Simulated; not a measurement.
## TiO under strain — electrostatic potentials at the Ti nuclei

Cell: a structure deposited in the COD, relaxed with PBE at fixed cell and then changed (z stretched by 1 %, ions relaxed).

```xyz
10
Lattice="4.6700 -2.0710 0.0000 4.6700 2.0710 0.0000 -1.7636 0.0000 5.6389" Properties=species:S:1:pos:R:3 pbc="T T T"
Ti   -0.8818    0.0000    2.8195
Ti    2.8531    0.0000    0.9815
Ti    4.7234    0.0000    4.6575
Ti    2.0985    0.0000    3.8105
Ti    5.4779    0.0000    1.8285
O     0.9997    0.0000    1.9537
O     6.5768    0.0000    3.6852
O     0.1553    0.0000    4.6854
O     7.4212    0.0000    0.9535
O     4.6700    0.0000    0.0000
```

Sites (sets of like atoms) are named by element and the number of their first atom in this list.

The numbers come from a DFT calculation (PBE, plane waves and PAW, scalar-relativistic, collinear spin, 420 eV cutoff, Γ-centred 10×10×7 k-points, Fermi–Dirac smearing 0.05 eV). Start moments as typed (μB): 2 on each Ti, none on the rest.

The potential at a nucleus is that of all electrons and the other nuclei. A higher potential binds the core electrons more strongly, so differences between sites of one element are the initial-state part of core-level shifts.

Problem. Rank the Ti sites by the potential at the nucleus, lowest first, and give each against the lowest.
A. atom 1: 4 O at 2.07–2.13 Å
B. atom 2: 5 O at 2.07–2.15 Å
C. atom 4: 5 O at 2.00–2.16 Å

Solution. A (0.00 V), C (0.49 V), B (0.61 V).

The start moments die out, and the run ends without spin.

The run behind this (10 atoms in its input) took 2 min on 4 threads of Intel Xeon 6975P-C (Granite Rapids), with a peak memory of 2.3 GiB. The command was `dft run input.yaml --threads 4 --pin off --max-ram 8192MiB --backend cpu --events-out ev --progress --plain --runs-dir out`. The host was shared, so the time is rough. The program was a development build.
